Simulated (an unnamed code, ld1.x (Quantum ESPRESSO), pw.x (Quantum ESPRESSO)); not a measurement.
**pw.x on sc Hf: one setting changed**

Potential: norm-conserving RRKJ (Kleinman–Bylander form), ld1.x (Quantum ESPRESSO) 7.5, PBE; core [Xe] 4f14, reference 5d2 6s2 6p0; waves: 6p (bound, empty): rc 3.35 bohr; 5d (bound): rc 2.75 bohr; 5f channel at 0.2 Ry: rc 3.60 bohr; 6s (bound): rc 2.15 bohr; local part: the s channel; core correction: a·sin(br)/r model core inside 1.35 bohr; rho0 0.01.

The reference run (k-mesh 11³, cutoffs 50/200 Ry, Fermi–Dirac 0.01 Ry, mixing_beta 0.4, conv_thr 1e-9, no spin) gives -1.04 GPa at 24.992 Å³/atom, where all-electron LAPW gives -0.29 GPa. This run, with its own iteration cap, changes degauss to 0, a wrong or extreme entry chosen on purpose.

```
&control
  calculation='scf', prefix='x', pseudo_dir='./', outdir='./tmp', tstress=.true., disk_io='none'
/
&system
  ibrav=0, nat=1, ntyp=1, ecutwfc=50, ecutrho=200, nbnd=9,
  occupations='smearing', smearing='fd', degauss=0
/
&electrons
  conv_thr=1e-09, mixing_beta=0.4, electron_maxstep=70
/
ATOMIC_SPECIES
Hf 1.0 Hf.UPF
CELL_PARAMETERS angstrom
  2.92370581 0.00000000 0.00000000
  0.00000000 2.92370581 0.00000000
  0.00000000 0.00000000 2.92370581
ATOMIC_POSITIONS crystal
Hf 0.0000 0.0000 0.0000
K_POINTS automatic
11 11 11 0 0 0
```

```bash
pw.x < Hf.scf.in > Hf.scf.out
```

Question: How does the run end?

Answer: It stops with "set_occupations: smearing requires a value for gaussian broadening (degauss)".

```
Error in routine  set_occupations (1):
      smearing requires a value for gaussian broadening (degauss)
```

One of the runs behind this took 2 s on one thread of Arm Neoverse V1. The host was shared with other jobs.
